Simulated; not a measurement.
Computed with an electronic-structure code, DFT PBE, scalar-relativistic, plane waves, PAW. All cells share a 420 eV cutoff and Γ-centred k meshes spaced at most about 0.3 Å⁻¹ (about 0.25 or finer for metals, 2π included). No spin polarisation.

Temperature and zero-point effects are left out.

Task: Order these relaxed structures of BaTa3O2 by energy, lowest first, with the energy over the lowest of them.
A.

```
Ba Ta O
1.0
     6.87854    0.00000    0.00000
    -3.43927    5.95699    0.00000
     0.00000    0.00000    3.00020
Ba Ta O
1 3 2
Cartesian
  0.0000 0.0000 1.5001
  3.4393 0.0000 0.0000
  -1.7196 2.9785 0.0000
  1.7196 2.9785 0.0000
  0.0000 3.9713 0.0000
  3.4393 1.9857 0.0000
```

B.

```
Ba Ta O
1.0
     2.91820   -6.52841    0.00000
     2.91820    6.52841    0.00000
     0.00000    0.00000    2.88678
Ba Ta O
1 3 2
Direct
  0.50000 0.50000 0.00000
  0.19252 0.80748 0.00000
  0.80748 0.19252 0.00000
  0.00000 0.00000 0.50000
  0.00000 0.50000 0.50000
  0.50000 0.00000 0.50000
```

Result: B (0 meV/atom), A (110 meV/atom). Forms: B Cmmm; A P6/mmm. Counting O atoms around Ba and Ta (those within 1.25 times the shortest such distance or 1.15 times the sum of covalent radii, 1.27 where that leaves under three; the shortest distance is added where it exceeds 1.18 times the sum of covalent radii; a slash parts the counts of unlike sites): B has Ba 8 from 3.9 Å, Ta 4/4 from 3.6 Å; A has Ba 12 from 4.2 Å, Ta 2. Both come from invented guesses.

Spin–orbit coupling, which can matter for Ta, is left out. In Cmmm, P6/mmm an odd number of electrons in the primitive cell allows no gap without spin; a larger cell or a magnetic state could open one. A magnetic state wasn't ruled out in cells without spin, among them Cmmm, P6/mmm. Cells relaxed within their symmetry can be saddle points. Some structure types and database cells were kept out of the candidates from the start, so a known form may be missing.
